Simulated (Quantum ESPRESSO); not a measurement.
# HfGe (Pm-3m) in Quantum ESPRESSO: further runs, part 2 of 4

Quantum ESPRESSO 7.5. Earlier steps stand in the parts before.

## (3) Wannier functions, PBEsol

File pw.in:

```
&CONTROL
  calculation = 'scf'
  prefix = 'pwscf'
  outdir = './tmp'
  pseudo_dir = './pseudo'
  tprnfor = .true.
  tstress = .true.
  disk_io = 'low'
/
&SYSTEM
  ibrav = 0
  nat = 2
  ntyp = 2
  ecutwfc = 45
  ecutrho = 360
  nbnd = 20
  occupations = 'smearing'
  smearing = 'fd'
  degauss = 0.00367493
/
&ELECTRONS
  conv_thr = 4d-10
  electron_maxstep = 120
  mixing_beta = 0.5
/
ATOMIC_SPECIES
Hf   178.4900 hf_pbesol_v1.uspp.F.UPF
Ge    72.6300 ge_pbesol_v1.4.uspp.F.UPF
CELL_PARAMETERS angstrom
   3.5957693100    0.0000000000    0.0000000000
   0.0000000000    3.5957693100    0.0000000000
   0.0000000000    0.0000000000    3.5957693100
ATOMIC_POSITIONS angstrom
Hf     0.0000000000    0.0000000000    0.0000000000
Ge     1.7978846550    1.7978846550    1.7978846550
K_POINTS automatic
6 6 6 0 0 0
```

nscf.in is that of step 2.

File pw2wan.in:

```
&INPUTPP
  prefix = 'pwscf'
  outdir = './tmp'
  seedname = 'w'
  write_mmn = .true.
  write_amn = .true.
/
```

bands.in is that of step 2.

Changes to w.win since step 2:

```diff
@@ -7,3 +7,3 @@
 dis_conv_tol = 1.0d-9
-num_iter = 1200
+num_iter = 0
 conv_tol = 1.0d-8
```

Potentials or basis: GBRV 1.5 PBEsol.

The run is started by

```console
$ OMP_NUM_THREADS=1 pw.x -in pw.in > pw.out
$ OMP_NUM_THREADS=1 pw.x -in nscf.in > nscf.out
$ wannier90.x -pp w
$ OMP_NUM_THREADS=1 pw2wannier90.x -in pw2wan.in > pw2wan.out
$ wannier90.x w
$ OMP_NUM_THREADS=1 pw.x -in bands.in > bands.out
```

pw.out:

```text
This program is part of the open-source Quantum ESPRESSO suite
     for quantum simulation of materials; please cite
[... 9 lines left out ...]
     --------------------
     sticks:   dense  smooth     PW     G-vecs:    dense   smooth      PW
     Sum        1321     665    213                36257    12893    2205

     Using Slab Decomposition

     bravais-lattice index     =            0
     lattice parameter (alat)  =       6.7950  a.u.
     unit-cell volume          =     313.7416 (a.u.)^3
     number of atoms/cell      =            2
     number of atomic types    =            2
     number of electrons       =        26.00
     number of Kohn-Sham states=           20
     kinetic-energy cutoff     =      45.0000  Ry
     charge density cutoff     =     360.0000  Ry
     scf convergence threshold =      4.0E-10
     mixing beta               =       0.5000
     number of iterations used =            8  plain     mixing
     Exchange-correlation= SLA  PW   PSX  PSC
                           (   1   4  10   8   0   0   0)

     celldm(1)=   6.795019  celldm(2)=   0.000000  celldm(3)=   0.000000
     celldm(4)=   0.000000  celldm(5)=   0.000000  celldm(6)=   0.000000

     crystal axes: (cart. coord. in units of alat)
               a(1) = (   1.000000   0.000000   0.000000 )
               a(2) = (   0.000000   1.000000   0.000000 )
               a(3) = (   0.000000   0.000000   1.000000 )

     reciprocal axes: (cart. coord. in units 2 pi/alat)
               b(1) = (  1.000000  0.000000  0.000000 )
               b(2) = (  0.000000  1.000000  0.000000 )
               b(3) = (  0.000000  0.000000  1.000000 )

     PseudoPot. # 1 for Hf read from file:
     hf_pbesol_v1.uspp.F.UPF
[... 78 lines left out ...]

     iteration #  1     ecut=    45.00 Ry     beta= 0.50
     Davidson diagonalization with overlap
     ethr =  1.00E-02,  avg # of iterations =  3.2

     negative rho (up, down):  1.110E-01 0.000E+00
[... 76 lines left out ...]
     iteration # 10     ecut=    45.00 Ry     beta= 0.50
     Davidson diagonalization with overlap
     ethr =  8.96E-11,  avg # of iterations =  2.0

     negative rho (up, down):  1.128E-01 0.000E+00

     End of self-consistent calculation

          k = 0.0000 0.0000 0.0000 (  1575 PWs)   bands (ev):

   -51.6600 -20.1620 -20.1620 -20.1620 -13.0884 -13.0884 -13.0827 -13.0827
   -13.0827   0.7803  10.0746  10.0746  12.5224  12.5224  12.5224  13.8191
    13.8943  13.8943  13.8943  21.1275
[... 105 lines left out ...]
   -51.6511 -20.2562 -20.2562 -20.2257 -13.0899 -13.0884 -13.0884 -13.0669
   -13.0628   4.3225   7.8248   7.8248   8.8865  11.8890  13.5433  13.5433
    15.3303  15.6730  17.5705  18.9437

          k =-0.5000-0.5000-0.5000 (  1568 PWs)   bands (ev):

   -51.6503 -20.2531 -20.2531 -20.2531 -13.0886 -13.0886 -13.0886 -13.0627
   -13.0627   4.9810   7.6490   7.6490   7.6490  14.0016  14.0016  14.0016
    15.3589  15.3589  16.4648  17.8622

     the Fermi energy is    11.1304 ev

!    total energy              =    -371.72154227 Ry
     estimated scf accuracy    <          9.3E-11 Ry
     smearing contrib. (-TS)   =      -0.00219947 Ry
     internal energy E=F+TS    =    -371.71934280 Ry

     The total energy is F=E-TS. E is the sum of the following terms:
     one-electron contribution =    -148.64278652 Ry
     hartree contribution      =      91.18995065 Ry
     xc contribution           =    -132.64352809 Ry
     ewald contribution        =    -181.62297884 Ry

     convergence has been achieved in  10 iterations

     negative rho (up, down):  1.128E-01 0.000E+00

     Forces acting on atoms (cartesian axes, Ry/au):

     atom    1 type  1   force =     0.00000000    0.00000000    0.00000000
     atom    2 type  2   force =     0.00000000    0.00000000    0.00000000

     Total force =     0.000000     Total SCF correction =     0.000000

     Computing stress (Cartesian axis) and pressure

     negative rho (up, down):  1.128E-01 0.000E+00
          total   stress  (Ry/bohr**3)                   (kbar)     P=     -192.88
  -0.00131120   0.00000000   0.00000000         -192.88        0.00        0.00
   0.00000000  -0.00131120   0.00000000            0.00     -192.88        0.00
   0.00000000   0.00000000  -0.00131120            0.00        0.00     -192.88

=------------------------------------------------------------------------------=
   JOB DONE.
=------------------------------------------------------------------------------=
```

w-pp.out:

```text
----------------------------------------------------+
 |                           b_k Directions (Ang^-1)                          |
 |                           -----------------------                          |
 |            No.           x           y           z                         |
 |            ---        --------------------------------                     |
 |             1         0.000000    0.000000    0.436846                     |
 |             2         0.000000    0.436846    0.000000                     |
 |             3         0.436846    0.000000    0.000000                     |
 +----------------------------------------------------------------------------+

 Time to get kmesh              0.016 (sec)
 *============================================================================*
 |                              MEMORY ESTIMATE                               |
 *============================================================================*
 |                        Disentanglement            4.61 Mb                  |
 |                            Wannierise:            3.16 Mb                  |
 |                          plot_wannier:            3.16 Mb                  |
 *----------------------------------------------------------------------------*

 Starting a new Wannier90 calculation ...

 Time to write kmesh            0.022 (sec)

 Exiting... w.nnkp written.
```

Wall time 91 s (1 thread of Arm Neoverse V2, shared host); peak memory 0.29 GiB.

Results:

* Free energy: -5057.5292 eV
* Pressure: -19.3 GPa
* Band gap on the k mesh: none (metal or under the smearing width)
* Total Wannier spread: 25.93 Å² over 13 functions
* RMS miss of the Wannier bands: 0.046 eV

Levels at the corners of the path, in eV from the Fermi level:
| point | band 9 | band 10 | band 11 | band 12 | band 13 | band 14 | band 15 | band 16 | band 17 | band 18 |
| --- | --- | --- | --- | --- | --- | --- | --- | --- | --- | --- |
| Γ | -24.21 | -10.35 | -1.06 | -1.06 | 1.39 | 1.39 | 1.39 | 2.69 | 2.76 | 2.76 |
| X | -24.20 | -8.40 | -5.55 | -0.37 | -0.37 | -0.36 | 3.00 | 3.83 | 5.67 | 6.30 |
| M | -24.19 | -7.84 | -2.69 | -2.69 | -1.72 | 1.35 | 1.35 | 2.72 | 3.23 | 4.12 |
| Γ | -24.21 | -10.35 | -1.06 | -1.06 | 1.39 | 1.39 | 1.39 | 2.69 | 2.76 | 2.76 |
| R | -24.19 | -6.15 | -3.48 | -3.48 | -3.48 | 2.87 | 2.87 | 2.87 | 4.23 | 4.23 |
| X | -24.20 | -8.40 | -5.55 | -0.37 | -0.37 | -0.36 | 3.00 | 3.83 | 5.67 | 6.30 |
| M | -24.19 | -7.84 | -2.69 | -2.69 | -1.72 | 1.35 | 1.35 | 2.72 | 3.23 | 4.12 |
| R | -24.19 | -6.15 | -3.48 | -3.48 | -3.48 | 2.87 | 2.87 | 2.87 | 4.23 | 4.23 |

Wannier functions:
```tsv
function	nearest atom	distance (Å)	spread (Å²)	on-site energy from the reference level (eV)
1	1 Hf	0.00	2.61	2.02
2	1 Hf	0.00	3.18	8.01
3	1 Hf	0.00	3.17	8.02
4	1 Hf	0.00	3.19	8.00
5	1 Hf	0.00	1.49	2.01
6	1 Hf	0.00	1.59	2.03
7	1 Hf	0.00	1.61	2.02
8	1 Hf	0.00	1.49	2.01
9	1 Hf	0.00	1.60	2.02
10	2 Ge	0.00	1.21	-5.99
11	2 Ge	0.00	1.59	2.71
12	2 Ge	0.00	1.59	2.72
13	2 Ge	0.00	1.60	2.69
```

Parts of the spread (Å²): invariant 15.50, diagonal 0.000, off-diagonal 10.44, total 25.93. Against the direct bands the interpolation misses by 46 meV (root mean square) and 375 meV at most, for states up to 1 eV over the reference level.

Caveat: spin-orbit coupling is left out, which moves the levels of the heavy elements.

## (4) Wannier functions, PBEsol

pw.in is that of step 3.

nscf.in is that of step 3.

Changes to pw2wan.in since step 3:

```diff
@@ -6,2 +6,6 @@
   write_amn = .true.
+  scdm_proj = .true.
+  scdm_entanglement = 'erfc'
+  scdm_mu = 13.13
+  scdm_sigma = 3
 /
```

bands.in is that of step 3.

Changes to w.win since step 3:

```diff
@@ -2,8 +2,5 @@
 num_bands = 22
-guiding_centres = true
-dis_froz_max = 13.13
-dis_num_iter = 600
-dis_mix_ratio = 0.5
-dis_conv_tol = 1.0d-9
-num_iter = 0
+auto_projections = true
+dis_num_iter = 0
+num_iter = 1200
 conv_tol = 1.0d-8
@@ -16,6 +13,2 @@
 exclude_bands = 1-9
-begin projections
-Hf: s;p;d
-Ge: s;p
-end projections
 begin unit_cell_cart
```

Potentials or basis: GBRV 1.5 PBEsol.

The run is started by

```console
$ OMP_NUM_THREADS=1 pw.x -in pw.in > pw.out
$ OMP_NUM_THREADS=1 pw.x -in nscf.in > nscf.out
$ wannier90.x -pp w
$ OMP_NUM_THREADS=1 pw2wannier90.x -in pw2wan.in > pw2wan.out
$ wannier90.x w
$ OMP_NUM_THREADS=1 pw.x -in bands.in > bands.out
```

pw.out:

```text
This program is part of the open-source Quantum ESPRESSO suite
     for quantum simulation of materials; please cite
[... 9 lines left out ...]
     --------------------
     sticks:   dense  smooth     PW     G-vecs:    dense   smooth      PW
     Sum        1321     665    213                36257    12893    2205

     Using Slab Decomposition

     bravais-lattice index     =            0
     lattice parameter (alat)  =       6.7950  a.u.
     unit-cell volume          =     313.7416 (a.u.)^3
     number of atoms/cell      =            2
     number of atomic types    =            2
     number of electrons       =        26.00
     number of Kohn-Sham states=           20
     kinetic-energy cutoff     =      45.0000  Ry
     charge density cutoff     =     360.0000  Ry
     scf convergence threshold =      4.0E-10
     mixing beta               =       0.5000
     number of iterations used =            8  plain     mixing
     Exchange-correlation= SLA  PW   PSX  PSC
                           (   1   4  10   8   0   0   0)

     celldm(1)=   6.795019  celldm(2)=   0.000000  celldm(3)=   0.000000
     celldm(4)=   0.000000  celldm(5)=   0.000000  celldm(6)=   0.000000

     crystal axes: (cart. coord. in units of alat)
               a(1) = (   1.000000   0.000000   0.000000 )
               a(2) = (   0.000000   1.000000   0.000000 )
               a(3) = (   0.000000   0.000000   1.000000 )

     reciprocal axes: (cart. coord. in units 2 pi/alat)
               b(1) = (  1.000000  0.000000  0.000000 )
               b(2) = (  0.000000  1.000000  0.000000 )
               b(3) = (  0.000000  0.000000  1.000000 )

     PseudoPot. # 1 for Hf read from file:
     hf_pbesol_v1.uspp.F.UPF
     Pseudo is Ultrasoft + core correction, Zval = 12.0
     Generated by new atomic code, or converted to UPF format
     Using radial grid of  921 points,  8 beta functions with:
                l(1) =   0
                l(2) =   0
                l(3) =   0
                l(4) =   1
                l(5) =   1
                l(6) =   2
                l(7) =   2
                l(8) =   3
     Q(r) pseudized with  6 coefficients,  rinner =    1.200   1.200   1.200
                                                       1.200   1.200   1.200
                                                       1.200

     PseudoPot. # 2 for Ge read from file:
     ge_pbesol_v1.4.uspp.F.UPF
     Pseudo is Ultrasoft + core correction, Zval = 14.0
     Generated by new atomic code, or converted to UPF format
     Using radial grid of  873 points,  6 beta functions with:
                l(1) =   0
                l(2) =   0
                l(3) =   1
                l(4) =   1
                l(5) =   2
                l(6) =   2
     Q(r) pseudized with  8 coefficients,  rinner =    1.400   1.400   1.400
                                                       1.400   1.400

     atomic species   valence    mass     pseudopotential
     Hf               12.00   178.49000     Hf( 1.00)
     Ge               14.00    72.63000     Ge( 1.00)

     48 Sym. Ops., with inversion, found

   Cartesian axes

     site n.     atom                  positions (alat units)
         1        Hf     tau(   1) = (   0.0000000   0.0000000   0.0000000  )
         2        Ge     tau(   2) = (   0.5000000   0.5000000   0.5000000  )

     number of k points=    20  Fermi-Dirac smearing, width (Ry)=  0.0037
                       cart. coord. in units 2pi/alat
        k(    1) = (   0.0000000   0.0000000   0.0000000), wk =   0.0092593
        k(    2) = (   0.0000000   0.0000000   0.1666667), wk =   0.0555556
        k(    3) = (   0.0000000   0.0000000   0.3333333), wk =   0.0555556
        k(    4) = (   0.0000000   0.0000000  -0.5000000), wk =   0.0277778
        k(    5) = (   0.0000000   0.1666667   0.1666667), wk =   0.1111111
        k(    6) = (   0.0000000   0.1666667   0.3333333), wk =   0.2222222
[... 12 lines left out ...]
        k(   19) = (   0.3333333  -0.5000000  -0.5000000), wk =   0.0555556
        k(   20) = (  -0.5000000  -0.5000000  -0.5000000), wk =   0.0092593

     Dense  grid:    36257 G-vectors     FFT dimensions: (  45,  45,  45)

     Smooth grid:    12893 G-vectors     FFT dimensions: (  30,  30,  30)

     Check: negative core charge=   -0.000002

     Initial potential from superposition of free atoms

     starting charge      23.9992, renormalised to      26.0000

     negative rho (up, down):  1.165E-01 0.000E+00
     Starting wfcs are   22 randomized atomic wfcs

     Self-consistent Calculation

     iteration #  1     ecut=    45.00 Ry     beta= 0.50
     Davidson diagonalization with overlap
     ethr =  1.00E-02,  avg # of iterations =  3.2

     negative rho (up, down):  1.110E-01 0.000E+00

     total energy              =    -370.49997973 Ry
     estimated scf accuracy    <       4.09619210 Ry

     iteration #  2     ecut=    45.00 Ry     beta= 0.50
     Davidson diagonalization with overlap
     ethr =  1.00E-02,  avg # of iterations =  2.0
[... 69 lines left out ...]
     iteration # 10     ecut=    45.00 Ry     beta= 0.50
     Davidson diagonalization with overlap
     ethr =  8.96E-11,  avg # of iterations =  2.0

     negative rho (up, down):  1.128E-01 0.000E+00

     End of self-consistent calculation

          k = 0.0000 0.0000 0.0000 (  1575 PWs)   bands (ev):

   -51.6600 -20.1620 -20.1620 -20.1620 -13.0884 -13.0884 -13.0827 -13.0827
   -13.0827   0.7803  10.0746  10.0746  12.5224  12.5224  12.5224  13.8191
    13.8943  13.8943  13.8943  21.1275

          k = 0.0000 0.0000 0.1667 (  1599 PWs)   bands (ev):

   -51.6592 -20.1919 -20.1597 -20.1597 -13.0882 -13.0842 -13.0834 -13.0834
   -13.0825   1.1078   9.0763  10.2246  11.8135  11.8135  11.9310  13.9509
    14.8377  14.8377  15.7061  19.8275
[... 37 lines left out ...]
          k = 0.0000 0.3333-0.5000 (  1594 PWs)   bands (ev):

   -51.6543 -20.2688 -20.2371 -20.1448 -13.0916 -13.0870 -13.0861 -13.0807
   -13.0660   3.1238   7.1735   8.9553  10.5759  11.7883  12.7940  14.2540
    14.9031  15.4011  15.4956  19.3759

          k = 0.0000-0.5000-0.5000 (  1628 PWs)   bands (ev):

   -51.6535 -20.2651 -20.2651 -20.1422 -13.0938 -13.0876 -13.0876 -13.0795
   -13.0631   3.2867   8.4449   8.4449   9.4091  12.4804  12.4804  13.8512
    14.3601  15.2464  15.5203  20.2645

          k = 0.1667 0.1667 0.1667 (  1593 PWs)   bands (ev):

   -51.6576 -20.1883 -20.1854 -20.1854 -13.0845 -13.0845 -13.0842 -13.0818
   -13.0818   1.6997   9.4223   9.5303   9.5303  12.1442  12.1442  14.2270
    14.9085  14.9085  18.2494  20.9479
[... 19 lines left out ...]
          k = 0.1667 0.3333-0.5000 (  1602 PWs)   bands (ev):

   -51.6535 -20.2656 -20.2343 -20.1729 -13.0913 -13.0872 -13.0867 -13.0766
   -13.0658   3.3479   7.3934   8.7081  10.8835  11.2828  12.4372  13.0122
    15.1960  15.9645  16.9303  19.7701

          k = 0.1667-0.5000-0.5000 (  1616 PWs)   bands (ev):

   -51.6527 -20.2621 -20.2621 -20.1702 -13.0925 -13.0878 -13.0878 -13.0753
   -13.0630   3.5621   8.2187   8.2187  10.0544  11.3178  12.8120  12.8120
    15.2741  15.5766  16.4311  19.7313

          k = 0.3333 0.3333 0.3333 (  1580 PWs)   bands (ev):

   -51.6527 -20.2326 -20.2309 -20.2309 -13.0900 -13.0875 -13.0875 -13.0691
   -13.0691   3.5376   8.3316   8.3316   9.2004  12.2562  12.4417  12.4417
    16.2013  16.2013  16.6524  19.1756

          k = 0.3333 0.3333-0.5000 (  1604 PWs)   bands (ev):

   -51.6519 -20.2593 -20.2290 -20.2282 -13.0905 -13.0879 -13.0878 -13.0690
   -13.0650   3.9193   7.7247   8.1999   9.6058  11.6940  12.4454  13.2327
    15.3624  17.0840  17.3883  17.6978

          k = 0.3333-0.5000-0.5000 (  1608 PWs)   bands (ev):

   -51.6511 -20.2562 -20.2562 -20.2257 -13.0899 -13.0884 -13.0884 -13.0669
   -13.0628   4.3225   7.8248   7.8248   8.8865  11.8890  13.5433  13.5433
    15.3303  15.6730  17.5705  18.9437

          k =-0.5000-0.5000-0.5000 (  1568 PWs)   bands (ev):

   -51.6503 -20.2531 -20.2531 -20.2531 -13.0886 -13.0886 -13.0886 -13.0627
   -13.0627   4.9810   7.6490   7.6490   7.6490  14.0016  14.0016  14.0016
    15.3589  15.3589  16.4648  17.8622

     the Fermi energy is    11.1304 ev

!    total energy              =    -371.72154227 Ry
     estimated scf accuracy    <          9.3E-11 Ry
     smearing contrib. (-TS)   =      -0.00219947 Ry
     internal energy E=F+TS    =    -371.71934280 Ry

     The total energy is F=E-TS. E is the sum of the following terms:
     one-electron contribution =    -148.64278652 Ry
     hartree contribution      =      91.18995065 Ry
     xc contribution           =    -132.64352809 Ry
     ewald contribution        =    -181.62297884 Ry

     convergence has been achieved in  10 iterations

     negative rho (up, down):  1.128E-01 0.000E+00

     Forces acting on atoms (cartesian axes, Ry/au):

     atom    1 type  1   force =     0.00000000    0.00000000    0.00000000
     atom    2 type  2   force =     0.00000000    0.00000000    0.00000000

     Total force =     0.000000     Total SCF correction =     0.000000

     Computing stress (Cartesian axis) and pressure

     negative rho (up, down):  1.128E-01 0.000E+00
          total   stress  (Ry/bohr**3)                   (kbar)     P=     -192.88
  -0.00131120   0.00000000   0.00000000         -192.88        0.00        0.00
   0.00000000  -0.00131120   0.00000000            0.00     -192.88        0.00
   0.00000000   0.00000000  -0.00131120            0.00        0.00     -192.88

=------------------------------------------------------------------------------=
   JOB DONE.
=------------------------------------------------------------------------------=
```

Run time: 78 s. Hardware: 1 thread of Arm Neoverse V2, shared host; peak memory 0.28 GiB.

What came out:

| Item | Value |
| --- | --- |
| Free energy | -5057.5292 eV |
| Pressure | -19.3 GPa |
| Band gap on the k mesh | none (metal or under the smearing width) |
| Total Wannier spread | 42.74 Å² over 13 functions |
| RMS miss of the Wannier bands | 0.075 eV |

Levels at the corners of the path, in eV from the Fermi level:
```tsv
point	band 10	band 11	band 12	band 13	band 14	band 15	band 16	band 17
Γ	-10.35	-1.06	-1.06	1.39	1.39	1.39	2.69	2.76
X	-8.40	-5.55	-0.37	-0.37	-0.36	3.00	3.83	5.67
M	-7.84	-2.69	-2.69	-1.72	1.35	1.35	2.72	3.23
Γ	-10.35	-1.06	-1.06	1.39	1.39	1.39	2.69	2.76
R	-6.15	-3.48	-3.48	-3.48	2.87	2.87	2.87	4.23
X	-8.40	-5.55	-0.37	-0.37	-0.36	3.00	3.83	5.67
M	-7.84	-2.69	-2.69	-1.72	1.35	1.35	2.72	3.23
R	-6.15	-3.48	-3.48	-3.48	2.87	2.87	2.87	4.23
```

Wannier functions:
| function | nearest atom | distance (Å) | spread (Å²) | on-site energy from the reference level (eV) |
| --- | --- | --- | --- | --- |
| 1 | 1 Hf | 1.39 | 4.55 | 3.42 |
| 2 | 1 Hf | 0.15 | 2.15 | 2.63 |
| 3 | 1 Hf | 1.56 | 4.98 | 3.60 |
| 4 | 2 Ge | 0.69 | 2.36 | 0.52 |
| 5 | 2 Ge | 0.77 | 2.25 | -0.15 |
| 6 | 1 Hf | 0.15 | 2.03 | 2.58 |
| 7 | 1 Hf | 0.04 | 1.73 | 2.46 |
| 8 | 2 Ge | 0.72 | 2.19 | -0.08 |
| 9 | 1 Hf | 0.03 | 1.71 | 2.44 |
| 10 | 1 Hf | 0.08 | 1.89 | 2.48 |
| 11 | 2 Ge | 1.04 | 3.48 | 1.47 |
| 12 | 2 Ge | 0.99 | 8.02 | 7.42 |
| 13 | 1 Hf | 1.31 | 5.41 | 4.54 |

Parts of the spread (Å²): invariant 25.08, diagonal 1.281, off-diagonal 16.38, total 42.74. Against the direct bands the interpolation misses by 75 meV (root mean square) and 310 meV at most, for states up to 1 eV over the reference level.

Caveat: spin-orbit coupling is left out, which moves the levels of the heavy elements.

(Continued in part 3 of 4.)
